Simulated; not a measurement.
Level of theory: DFT PBE, scalar-relativistic, plane waves, PAW. All cells share a 420 eV cutoff and Γ-centred k meshes spaced about 0.3 Å⁻¹ or finer (0.25 for metals, 2π included). No spin polarisation.

Structures of La2SnO5, relaxed with PBE:

A. Space group I4mm (No. 107), tetragonal, a = 3.956 Å, c = 16.555 Å. La on its first site has 4 O at 2.38 Å, 4 O at 2.67 Å and 4 Sn at 3.76 Å; La on its second site is surrounded by 4 O at 2.35 Å and 4 O at 3.05 Å; Sn has 1 O at 1.95 Å, 4 O at 2.11 Å and 4 La at 3.76 Å; around O on a site of symmetry 4mm lies 1 Sn at 1.95 Å; 2 more sites not described.

B. Space group Pbam (No. 55), orthorhombic, a = 6.659 Å, b = 9.780 Å, c = 3.416 Å. La has 2 O at 2.40 Å, 6 O at 2.59–2.73 Å, 1 O at 3.00 Å, 3 La at 3.37–3.42 Å, 4 Sn at 3.69–3.79 Å and 2 La at 3.70 Å; Sn has 6 O at 2.10–2.17 Å, 2 O at 3.33 Å, 2 Sn at 3.42 Å and 8 La at 3.69–3.79 Å; O on a site of symmetry m has 2 Sn at 2.17 Å, 2 La at 2.62–2.73 Å, 1 O at 2.69 Å, 4 O at 2.88–2.94 Å, 1 La at 3.00 Å and 4 O at 3.11 Å; around O on a second site of symmetry m lie 1 Sn at 2.10 Å and 4 La at 2.59–2.62 Å; 1 more site not described.

C. Space group Cmcm (No. 63), orthorhombic, a = 4.265 Å, b = 12.038 Å, c = 11.181 Å. La has 4 O at 2.32–2.40 Å, 2 O at 2.59–2.63 Å, 3 Sn at 3.63–3.72 Å and 3 La at 3.72–3.79 Å; Sn is surrounded by 6 O at 2.05–2.21 Å and 6 La at 3.63–3.72 Å; O on a site of symmetry m is surrounded by 1 Sn at 2.05 Å, 2 La at 2.32–2.40 Å and 3 O at 2.81–2.93 Å; O on a second site of symmetry m is surrounded by 1 Sn at 2.17 Å, 2 La at 2.35 Å, 1 La at 2.59 Å and 3 O at 2.81–2.82 Å; 1 more site not described.

With PBE the energies per atom relative to A are: B −30 meV, C −10 meV.

**Question.** Does r2SCAN, as single points on these cells at 500 eV, keep the order?

**Answer.** Two of them come within 10 meV/atom on cells that aren't relaxed at this level, so their order isn't resolved.

| cell | group | coarse PBE screen (meV/atom, to 10) | PBE, fine mesh (meV/atom) | r2SCAN at the PBE cell (meV/atom) | r2SCAN pressure (GPa) | gap PBE (eV) | gap r2SCAN (eV) |
| --- | --- | --- | --- | --- | --- | --- | --- |
| A | I4mm | 0 | 0 | 0 | -2.9 | 0.82 | 1.22 |
| B | Pbam | -30 | -30 | -64 | -3.7 | 2.11 | 2.63 |
| C | Cmcm | -10 | -10 | 9 | -2.5 | 2.85 | 3.33 |

Energies count from A, gaps are read on the mesh, and pressure is positive in compression.

Kohn–Sham gaps at this level usually fall short of measured ones. With atoms moved at random, B came back. A and C had no clear such test and can be saddle points.

Wall time of the runs with 8 to 16 atoms in the input, where recorded: r2SCAN single point (3 runs), 2 to 2.6 min each; PBE cell relaxation (3 runs), 6.3 to 9.3 min each. They ran on one thread of Arm Neoverse V1. Launch command: `dft run input.yaml --threads 1 --pin off --max-ram 2560MiB --backend cpu --events-out ev --progress --plain --runs-dir out`. The times give a sense of scale, and aren't a controlled comparison. The hosts were shared, so the times are rough. The program was a development build.
